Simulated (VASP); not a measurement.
Runs of VASP 6.6.1 on CuS. Symmetry: P-6m2, No. 187, hexagonal system. Conventional cell: a = 3.436 Å, b = 3.436 Å, c = 3.353 Å, α = 90.00°, β = 90.00°, γ = 120.00°. Cu (site symmetry -6m2) has 6 S at 2.60 Å as nearest neighbours. Around S (site symmetry -6m2) lie 6 Cu at 2.60 Å. Measurements of this composition are mostly on another form, of space group No. 194.

```csv
level,spin,U,gap on the mesh (eV),pressure (GPa),moment (μB)
r2SCAN+U,off,Cu d U = 5 eV,none,-10.5,-
PBEsol+U,off,Cu d U = 4 eV,none,-13.2,-
PBEsol+U,"collinear, ferromagnetic start",Cu d U = 4 eV,none,-13.3,0.17
PBEsol+U,"collinear, zero start",Cu d U = 7 eV,none,-13.1,(a)
PBEsol+U,"collinear, random start",Cu d U = 7 eV,none,(b),0.10
```

Alike in all rows: task single point; potentials or basis VASP PAW PBE potentials, release 64 (Cu, S); cell as given; k mesh 6 × 6 × 6; cutoff (eV) 520; smearing gaussian 0.05 eV.

Fill in the values left out.

(a) 0.00; (b) -13.0.

Caveats: the PAW data sets were made with another functional, which shifts forces and pressure a little; U without spin polarisation on a metal has little footing (some runs).

A k mesh can miss the band edges.

A gap of «none» marks a metal or a gap under the smearing width.

Not every run made on this cell is shown here.

Wall times with 2 atoms in the input: PBEsol+U single point (4 runs), 16 to 66 s each on one MPI rank of Intel Xeon Platinum 8259CL (Skylake/Cascade Lake); r2SCAN+U single point, 48 s on one MPI rank of Intel Xeon 6975P-C (Granite Rapids). Launch command: `mpirun -np 1 vasp_std > vasp.out`. Each time covers all that its run computed. The hosts were shared with other jobs.
